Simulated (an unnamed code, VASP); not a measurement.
## Sb: VASP beside the unnamed code

```
Sb
1.0
     2.39571    2.39571    0.00000
    -2.39571    2.39571    0.00000
     0.00000    0.00000    4.79143
Sb
2
Direct
  0.00000 0.00000 0.00000
  0.50000 0.50000 0.50000
```

Alike in both runs: task single point; functional PBE; k mesh 10 × 10 × 7; occupations fermi-dirac, width 0.05 eV; no spin polarisation.

|  | VASP | unnamed code |
| --- | --- | --- |
| version | VASP 6.6.1 | unnamed code |
| potentials or method | VASP PAW PBE potentials, release 64 (Sb), cutoff 520 eV | all-electron LAPW, scalar-relativistic |

VASP gave:

- pressure (GPa): -0.2

**Question.** Estimate the unnamed code's values.

**Answer.** Pressure (GPa): 0.0.

The unnamed code ran all-electron here, so the differences hold the error of VASP's frozen core and of both bases.

Caveats: the run breaks the cell's symmetry a little (VASP). Spin-orbit coupling is left out, which matters for the levels of Sb.

Cost of the runs:

- unnamed code: 7 s of wall time on 2 threads of an Arm Neoverse V2, started by `dft run input.yaml --threads 2 --pin off --max-ram 4096MiB --backend cpu --events-out ev --progress --plain --runs-dir out`.

Each run was timed once on a host shared with other jobs, which can slow it. A run may also have computed things that aren't shown. The unnamed code was a development build. These times show the scale of the cost.
